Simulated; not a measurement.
Method: DFT PBE, scalar-relativistic, plane waves, PAW. Settings: cutoff 420 eV, Γ-centred meshes spaced at most about 0.3 Å⁻¹, and about 0.25 Å⁻¹ or finer for metals (2π included), Gaussian smearing. No spin polarisation in the final relaxations.

Each of these unrelaxed guesses is relaxed in cell and atoms within its symmetry. A guess keeps its type if space group and coordination stay and the shape of the cell changes little (axis ratios within about 15 %, angles within 6°); the volume may change.

1. Si

```cif
data_structure
_symmetry_space_group_name_H-M 'I4_1/amd:1'
_symmetry_Int_Tables_number 141
_cell_length_a 6.4738
_cell_length_b 6.4738
_cell_length_c 2.3354
_cell_angle_alpha 90.000
_cell_angle_beta 90.000
_cell_angle_gamma 90.000
_cell_volume 97.87
loop_
_atom_site_label
_atom_site_type_symbol
_atom_site_symmetry_multiplicity
_atom_site_Wyckoff_symbol
_atom_site_fract_x
_atom_site_fract_y
_atom_site_fract_z
_atom_site_occupancy
Si1 Si 8 d 0.00000 0.75000 0.62500 1
```

2. ZnS

```cif
data_structure
_symmetry_space_group_name_H-M 'P6_422'
_symmetry_Int_Tables_number 181
_cell_length_a 3.5291
_cell_length_b 3.5291
_cell_length_c 7.9328
_cell_angle_alpha 90.000
_cell_angle_beta 90.000
_cell_angle_gamma 120.000
_cell_volume 85.56
loop_
_atom_site_label
_atom_site_type_symbol
_atom_site_symmetry_multiplicity
_atom_site_Wyckoff_symbol
_atom_site_fract_x
_atom_site_fract_y
_atom_site_fract_z
_atom_site_occupancy
Zn1 Zn 3 c 0.00000 0.50000 0.33333 1
S1 S 3 d 0.50000 0.50000 0.16667 1
```

3. C

```cif
data_structure
_symmetry_space_group_name_H-M 'Pcca'
_symmetry_Int_Tables_number 54
_cell_length_a 3.8479
_cell_length_b 2.1313
_cell_length_c 4.2871
_cell_angle_alpha 90.000
_cell_angle_beta 90.000
_cell_angle_gamma 90.000
_cell_volume 35.16
loop_
_atom_site_label
_atom_site_type_symbol
_atom_site_symmetry_multiplicity
_atom_site_Wyckoff_symbol
_atom_site_fract_x
_atom_site_fract_y
_atom_site_fract_z
_atom_site_occupancy
C1 C 8 f 0.38084 0.23159 0.11537 1
```

Question: Which guesses survive the relaxation?

Answer: Guesses 1 and 2 keep their type.

```
guess  kept  start group  end group  V start (Å³/atom)  V end  b/a and c/a, end over start  nearest neighbours start  nearest neighbours end
    1   yes     I4_1/amd   I4_1/amd               12.2   15.5                   1.00, 1.03                      Si 6                    Si 6
    2   yes       P6_422     P6_422               14.3   18.2                   1.00, 1.02                 S 4, Zn 4               S 4, Zn 4
    3    no         Pcca       Fmmm                4.4   11.4                            -                       C 3                     C 3
```

Neighbours count within 15 % of an atom's shortest distance; end groups are read at 0.02 Å (0.05 Å in metals).

No dispersion correction is applied, so the spacing and binding between layers, chains or molecules are poorly described (C Fmmm). Cells relaxed within their symmetry can be saddle points.

Run times: 3 of the runs behind this (PBE cell relaxation; inputs of 2 to 6 atoms) took 14 s to 2.1 min of wall time each, on one thread of Arm Neoverse V1 or Arm Neoverse V2. Launch command: `dft run input.yaml --threads 1 --pin off --max-ram 2560MiB --backend cpu --events-out ev --progress --plain --runs-dir out`. The hosts were shared with other jobs. The program was a development build.
